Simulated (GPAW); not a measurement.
Crystal: Si.

```
Si
1.0
     4.12095    0.00000    0.00000
    -2.06047    3.56885    0.00000
     0.00000    0.00000    2.65479
Si
2
Direct
  0.33333 0.66667 0.50000
  0.66666 0.33334 0.50000
```

The cell was built by a generator and needn't be a form met in nature.

| Item | Value |
| --- | --- |
| Program | GPAW 26.7.0 |
| Task | relaxation of cell and atoms |
| Functional | PBEsol |
| Dispersion | D4 |
| Potentials or basis | PAW data sets generated in the run's folder for this functional |
| Cutoff | 600 eV |
| Basis | pw |
| k mesh | 8 × 8 × 10 |
| Occupations | fermi-dirac, width 0.05 eV |
| Spin | no spin polarisation |

At the start: pressure -3.1 GPa; volume 19.52 Å³/atom.

Q: Where does the relaxation end?

A: Over 4 steps the energy falls by 7.5 meV/atom and the volume is 18.81 Å³/atom (-3.7 %); space group P6/mmm (No. 191, to 0.05 Å).

The path:
```csv
step,energy change (eV),largest force (eV/Å),pressure (GPa),volume (Å³)
1,0.0000,0.0000,-3.13,39.04
2,-0.0057,0.0000,-2.48,38.73
3,-0.0149,0.0000,0.14,37.56
4,-0.0149,0.0000,0.01,37.62
```

Final structure:
```xyz
2
Lattice="4.0768 0.0000 0.0000 -2.0384 3.5306 0.0000 0.0000 0.0000 2.6134" Properties=species:S:1:pos:R:3 pbc="T T T"
Si    0.0000    2.3537    1.3067
Si    2.0384    1.1769    1.3067
```

Caveat: the real-space grid changes only in steps as the cell moves; pairwise dispersion overbinds metals, which lowers pressure and volume.

The PBEsol+D4 cell relaxation behind this (2 atoms in its input) took 96 s of wall time on one thread of Arm Neoverse V1. The host was shared with other jobs.
